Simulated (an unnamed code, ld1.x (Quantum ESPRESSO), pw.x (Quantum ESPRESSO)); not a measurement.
From atom to crystal: TM potential for Sc

* Element: Sc
* Generator: ld1.x (Quantum ESPRESSO) 7.5
* Type: norm-conserving Troullier–Martins (Kleinman–Bylander form)
* Functional: PBE
* Relativity: scalar-relativistic
* Frozen core: [Ar]
* Valence charge: 3
* Reference configuration: 3d1 4s1.5 4p0 (charge +0.5)
* Partial waves: 4s (bound): rc 2.25 bohr; 4p (bound, empty): rc 3.55 bohr; 3d (bound): rc 1.85 bohr
* Local potential: all-electron potential smoothed inside 2.95 bohr (lloc = -1)
* Core correction: Bessel-smoothed model core inside 0.95 bohr

Crystal test: diamond Sc in pw.x 7.5, no spin, 8³ k-points, Fermi–Dirac smearing 0.01 Ry, cutoffs 75/300 Ry. The reference is all-electron LAPW (unnamed code) with the same functional, mesh and smearing; V0 and B0 come from Birch–Murnaghan fits to the pressures at five volumes. Errors are pseudo minus all-electron; Δ is the rms difference of the E(V) curves that follow from these fits, minima aligned, over ±6 % about the mean V0. Mesh and smearing are coarse, so the numbers serve the comparison and aren't converged zero-temperature values; the lattice is a test structure that the element need not adopt.

All-electron: a0 = 6.658 Å (V0 = 36.90 Å³/atom), B0 = 7.9 GPa.

Problem. How far does the potential miss the all-electron equation of state?

Solution. mean pressure error (GPa): +0.64. The pressure does not cross zero within the volumes sampled, so no fit is given. The largest radius (3.55 bohr) exceeds half the bond length (2.72 bohr), so the spheres overlap, which is one possible source of error among others. This is a poor potential for the solid. The logarithmic derivative shows an extra or strongly shifted pseudo pole above the reference energy (s near 1.22 Ry).

```csv
V (Å³/atom),P all-electron (GPa),P pseudo (GPa)
35.067,0.42,1.20
35.990,0.20,0.91
36.913,-0.00,0.63
37.836,-0.19,0.37
38.759,-0.37,0.13
```

Problem. At the middle volume, how do free energy and pressure move when the wave cutoff is lowered (ecutrho kept at four times it)?

Solution.

```csv
cutoff (Ry),shift of F (meV/atom),shift of P (GPa)
34,+1609.6,-16.46
45,+311.4,-6.66
60,+12.9,-0.55
```

The run at the middle volume (29 k-points, 13 iterations) took about 40 s on one core of a shared host (Neoverse-V2, 96 threads, 742 GiB, load 54).
